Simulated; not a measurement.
The calculation used DFT PBE, scalar-relativistic, plane waves, PAW. All cells share a 420 eV cutoff and Γ-centred k meshes spaced at most about 0.3 Å⁻¹ (about 0.25 or finer for metals, 2π included). No spin polarisation in the final relaxations.

Temperature and zero-point effects are left out.

Compare these two cells of Ge₂F₃, each relaxed at this level.

1.

```cif
data_structure
_symmetry_space_group_name_H-M 'R32:H'
_symmetry_Int_Tables_number 155
_cell_length_a 7.4906
_cell_length_b 7.4906
_cell_length_c 6.3191
_cell_angle_alpha 90.000
_cell_angle_beta 90.000
_cell_angle_gamma 120.000
_cell_volume 307.05
loop_
_atom_site_label
_atom_site_type_symbol
_atom_site_symmetry_multiplicity
_atom_site_Wyckoff_symbol
_atom_site_fract_x
_atom_site_fract_y
_atom_site_fract_z
_atom_site_occupancy
Ge1 Ge 6 c 0.00000 0.00000 0.26552 1
F1 F 9 e 0.00000 0.80990 0.50000 1
```

2.

```cif
data_structure
_symmetry_space_group_name_H-M 'Cmmm'
_symmetry_Int_Tables_number 65
_cell_length_a 5.3842
_cell_length_b 8.2056
_cell_length_c 3.4943
_cell_angle_alpha 90.000
_cell_angle_beta 90.000
_cell_angle_gamma 90.000
_cell_volume 154.38
loop_
_atom_site_label
_atom_site_type_symbol
_atom_site_symmetry_multiplicity
_atom_site_Wyckoff_symbol
_atom_site_fract_x
_atom_site_fract_y
_atom_site_fract_z
_atom_site_occupancy
Ge1 Ge 4 e 0.25000 0.25000 0.00000 1
F1 F 4 j 0.50000 0.84553 0.50000 1
F2 F 2 d 0.00000 0.00000 0.50000 1
```

Problem. Which would you expect to be lower, and how large is the difference?

Solution. Cell 1 is lower, by 216 meV/atom. Cell 1 has space group R32 (No. 155), 20.5 Å³/atom and no gap on its mesh; cell 2 has space group Cmmm (No. 65), 15.4 Å³/atom and no gap. Counting F atoms around Ge (those within 1.25 times the shortest such distance or 1.15 times the sum of covalent radii, 1.27 where that leaves under three; the shortest distance is added where it exceeds 1.18 times the sum of covalent radii), cell 1 has Ge 3 and cell 2 has Ge 4 from 2.3 Å. Both come from invented guesses. A third cell relaxed alike, in P4mm, lies 148 meV/atom below the lower of the two.

No dispersion correction is applied, so the spacing and binding between layers, chains or molecules are poorly described (R32), and this can change margins and order among such cells. In R32, Cmmm an odd number of electrons in the primitive cell allows no gap without spin; a larger cell or a magnetic state could open one. Cells relaxed within their symmetry can be saddle points.

The lower energy of the R32 cell, by 216 meV/atom, probably reflects better Ge–F bonding. Its coordinates describe discrete Ge₂F₃ cages in which three fluorines bridge two germanium atoms, each left with an open side where a 4s-based lone pair can sit, as is usual for low-valent germanium. The Ge–Ge separation across the cage is too long for a normal single bond.

In the Cmmm cell the four Ge–F contacts, at 2.3 Å, are long and weak, and one third of the fluorines sit in cavities with no germanium at bonding distance. The higher coordination number and denser packing therefore don't signify stronger bonding. Closer Ge–Ge contacts along chains evidently don't make up for this.

The P4mm cell, a further 148 meV/atom down, rules out both structures as the ground state at this composition. Whether any Ge₂F₃ phase would resist disproportionation into germanium and a higher fluoride is not tested by comparing cells of one composition.

Cost: 3 of the runs behind this (PBE cell relaxation; inputs of 5 atoms) needed 2.2 to 8.1 min of wall time each, on one thread of Arm Neoverse V1. Launch command: `dft run input.yaml --threads 1 --pin off --max-ram 2560MiB --backend cpu --events-out ev --progress --plain --runs-dir out`. The hosts were shared with other jobs. The program was a development build.
